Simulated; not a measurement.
Input

```yaml
crystal:
  lattice:
    - [8.7147721642, 0.0, 0.0]
    - [-4.3573860821, 7.5472140824, 0.0]
    - [0.0, 0.0, 5.3331855507]
  atoms:
    - { symbol: Hg, position: [0.0, 0.0, 0.0] }
    - { symbol: Hg, position: [0.3333333333, 0.6666666667, 0.5] }
    - { symbol: Hg, position: [0.6666666667, 0.3333333333, 0.5] }
hamiltonian:
  xc: revpbe
  pseudopotentials:
    kind: paw
    paw:
      Hg: "pseudopotentials/Hg.paw"
basis:
  ecutwfc: 420
  fft_grid_basis: typed
kpoints:
  mp_grid: { grid: [6, 6, 8], shift: [0, 0, 0] }
magnetization:
  spin_polarized: false
scf:
  occupations: { method: fermi_dirac, width: 0.1 }
```

Output

```
Engine: dft, aarch64-unknown-linux-gnu
Pseudopotentials: kind: paw
Pseudopotential: Hg, paw, valence charge 20, recommended cutoff 420 eV (normal) 
Functional definition: revPBE
  parameter kappa = 1.245
  parameter beta = 0.06672455060314922
  exchange = pbe_x(kappa = kappa, mu = beta*pi^2/3)
  correlation = pbe_c(beta = beta)
Crystal: 3 atoms, lattice volume = 350.776 Å³
Basis set: ecut = 420 eV, 6851 PW (Γ)
Bands: 35, of which v1, the nominal top of the filled ones, is band 30 counted from 1 (29 counted from 0)
Symmetry: 24 space group operations
Space group: P6/mmm (ITA 191), of the structure as read, at distance tolerance 7.1e-5 Å
k-points: 35 of 288
Non-local potential: Hg, projectors of the file, l = 0: 3, l = 1: 2, l = 2: 2, l = 3: 1
PAW form: soft (Blöchl's): semilocal exchange-correlation on the pseudo side does not see the compensation charge
PAW frozen core: Hg, regenerated for the run's functional, and the local potential with it (the file was generated under x = pbe(κ = 0.804, μ = 0.2195149727645171), c = pbe(β = 0.06672455060314922))
PAW one-centre angular grid: Hg, 590 points (default); XC on 64 Gauss nodes
Initial density: superposition of atomic densities (neutral atoms: chi_scale 0, normalization atom), corrected by the library's trained network
Initial wavefunctions: pseudopotential atomic-orbital guess
Functional: x = revpbe(κ = 1.245, μ = 0.2195149727645171), c = pbe(β = 0.06672455060314922)
SCF iter   1: F=—  HF=-41472.115753 eV  |F-HF|=—  |Δ(HF+E_count)|=         —  Δρ=6.95e-4  dr2=3.03e-3  ethr=1.77e-3  ⟨swp⟩=5.3  Hψ=4520  notcnv=0
SCF iter   2: F=—  HF=-41472.115929 eV  |F-HF|=—  |Δ(HF+E_count)|=   1.75e-4  Δρ=2.35e-4  dr2=3.74e-4  ethr=5.04e-6  ⟨swp⟩=2.0  Hψ=2132  notcnv=0
SCF iter   3: F=—  HF=-41472.115861 eV  |F-HF|=—  |Δ(HF+E_count)|=   6.76e-5  Δρ=1.01e-4  dr2=7.09e-5  ethr=6.24e-7  ⟨swp⟩=3.0  Hψ=1856  notcnv=0
SCF iter   4: F=—  HF=-41472.115982 eV  |F-HF|=—  |Δ(HF+E_count)|=   1.21e-4  Δρ=2.50e-5  dr2=3.20e-6  ethr=1.18e-7  ⟨swp⟩=2.0  Hψ=1855  notcnv=0
SCF iter   5: F=—  HF=-41472.115980 eV  |F-HF|=—  |Δ(HF+E_count)|=   1.64e-6  Δρ=7.09e-6  dr2=1.80e-7  ethr=5.34e-9  ⟨swp⟩=2.0  Hψ=1855  notcnv=0
SCF iter   6: F=-41472.115980 eV  HF=-41472.115980 eV  |F-HF|=1.83e-8  |Δ(HF+E_count)|=   1.72e-7  Δρ=2.16e-6  dr2=2.14e-8  ethr=1.67e-10  ⟨swp⟩=3.0  Hψ=2925  notcnv=0
SCF 1 converged in 6 iterations: F = -41472.115980 eV  dr2 = 2.14e-8
SCF converged after 6 iterations
Free energy (F): -41472.115980 eV
Harris-Foulkes:  -41472.115980 eV  (|F-HF|=1.83e-8)
Internal energy: -41472.115980 eV  (E = F + TS)
E sigma→0 (E₀):  -41472.115980 eV
Fermi energy:    -0.385515 eV
--- Per-component energies (eV) ---
  E_band       = -2008.149161
  E_kinetic    = 1817.597526
  E_local      = -13840.147954  (includes V_loc(G=0)·N_el)
  E_nonlocal   = 217.671606
  E_hartree    = 5959.437701
  E_xc         = -661.079488
  E_vxc        = -783.436993  (∫ρ·V_xc dr)
  E_paw        = -29870.869238  (= ΣΔE_a)
  E_vpaw       = -1338.718129  (= ΣTr[D̂ρ^β])
  E_aug_tail   = 0.002825  (compensation charges beyond the density's cutoff)
  E_ewald      = -5094.603501
  E_core_change = -0.125455  (= ΣΔE_core)
  E_smearing   = -0.000000  (= −TS)
  E_closure    = 0.000000  (closes the sum)
  Σ components = -41472.115980   (vs F -41472.115980, Δ=0.00e0)
```

Run time: the run behind this (3 atoms in its input) took 5.2 s on 2 threads of Arm Neoverse V2. The host was shared, so the time is rough. The program was a development build.
